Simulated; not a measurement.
The cell is a free-standing honeycomb monolayer of NaH; cell and atoms were relaxed with r2SCAN. The sheet's in-plane cell has a = 3.727 Å, b = 3.727 Å (γ = 120.0°), and its outermost atoms lie 0.00 Å apart along the normal. Around Na lie 3 H at 2.15 Å; around H lie 3 Na at 2.15 Å.

```yaml
crystal:
  lattice:
    - [3.72710, 0.00000, 0.00000]
    - [-1.86355, 3.22776, 0.00000]
    - [0.00000, 0.00000, 24.60000]
  atoms:
    - { symbol: Na, position: [0.33333, 0.66667, 0.33333] }
    - { symbol: H, position: [0.66667, 0.33333, 0.33333] }
```
The sheet repeats along a and b alone.

The questions ask for values computed with a PAW code on this geometry. (Calculated; spin-unpolarised; the phase may be known or hypothetical.)

(1) Is there a gap with PBE, and of what kind?

(2) Estimate the gap with r2SCAN on 12×12×1.

(3) How does the gap change from PBE to r2SCAN0 (6×6×1)?

(4) Order these levels by the gap that they give, smallest first.
A. PBE
B. r2SCAN
C. r2SCAN0
D. HSE06
E. LDA
F. PBE0

(5) What do these levels agree on?

Answers

(1) With PBE the valence top lies at K and the conduction bottom at Γ, 3.32 eV higher; the smallest vertical gap, at M, is 4.77 eV.

(2) With r2SCAN the valence top lies at K and the conduction bottom at Γ, 3.87 eV higher; the smallest vertical gap, at M, is 5.39 eV. The gap differs by +0.55 eV from PBE's.

(3) r2SCAN0 gives an indirect gap of 5.20 eV, from K to Γ; the least direct gap is 6.92 eV at M. The gap differs by +1.88 eV from PBE's.

(4) E (3.25 eV), A (3.32 eV), B (3.87 eV), D (4.18 eV), F (4.87 eV), C (5.20 eV).

(5) r2SCAN covers 64 % of the step from PBE to HSE06, while HSE06 needs about 5 times r2SCAN's rough cost (on a coarser mesh). Among these functionals the gap stays indirect.

For some runs the program warns that the potential is rough where the density is thin, which bears on empty states near the vacuum.

Run but not listed, since they were read on a mesh alone, on too coarse a mesh, or into states of the vacuum: LC-ωPBE.

Run times: 8 timed runs behind this (inputs of 2 atoms) took 3.3 to 68 s of wall time each (median 15 s), on 4 threads of Arm Neoverse N1. Of these: LDA single point, 3.3 s; PBE band structure, 4.5 s; r2SCAN relaxation, 11 s; PBE relaxation, 19 s; HSE06 single point, 45 s; r2SCAN0 single point, 68 s. Launch command: `dft run input.yaml --threads 4 --pin off --max-ram 5529MiB --backend cpu --events-out ev --progress --plain --runs-dir out`. This isn't a like-for-like benchmark. The hosts were shared, so the times are rough. The program was a development build.
